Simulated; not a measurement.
Suppose CsO takes space group P6_3mc (No. 186), with Cs on 2b; O on 2b. The cell of CsO is invented: close-packed anion layers stacked AB, with sites between them filled layer by layer (elements of the layers in order: O O).

Level of theory: DFT PBE, scalar-relativistic, plane waves, PAW. Cutoff 420 eV, Γ-centred mesh, Gaussian smearing, collinear spin.

The zero of energy is the elements' standard structures at the same level (O₂ as a molecule); no fitted shifts are applied.

Q: Which cell and coordinates does it relax to?

A:

Space group P6_3mc (No. 186). a = 4.917 Å, b = 4.917 Å, c = 7.415 Å, α = 90.00°, β = 90.00°, γ = 120.00°
| atom | site | symmetry | x | y | z |
| --- | --- | --- | --- | --- | --- |
| Cs | 2b | 3m. | 0.3333 | 0.6667 | 0.3686 |
| O | 2b | 3m. | 0.3333 | 0.6667 | 0.0045 |

It has the wurtzite type. Around Cs lie 1 O at 2.70 Å and 3 O at 3.01 Å; around O lie 1 Cs at 2.70 Å and 3 Cs at 3.01 Å. Another local minimum with the same sites may exist.

Q: Where does its energy lie, and is it a metal?

A: The formation energy is −0.535 eV/atom, the gap on the 12×12×6 mesh of the 4-atom cell is 0.20 eV and the net moment per atom is 0.50 μB. The moment by site is O 0.9 (×2) μB. Whether it is stable depends on the other phases of the system, which aren't compared here.

The last run used collinear spin and Gaussian smearing of 0.01 eV. Kohn–Sham gaps at this level usually fall short of measured ones. The magnetic state reached may not be the lowest. Small gaps are read on the mesh alone, and bands can cross between its points. Symmetry constrained the relaxation, so the result can be a saddle point. Site moments count only spheres around the atoms; the net moment includes the space between them.

Wall time of the runs with 4 atoms in the input, where recorded: PBE single point, 21 s; PBE cell relaxation (2 runs), 2.8 to 12 min each. They ran on one thread of Arm Neoverse V2. Launch command: `dft run input.yaml --threads 1 --pin off --max-ram 2048MiB --backend cpu --events-out ev --progress --plain --runs-dir out`. Each time covers all that its run computed. The hosts were shared with other jobs. The program was a development build.
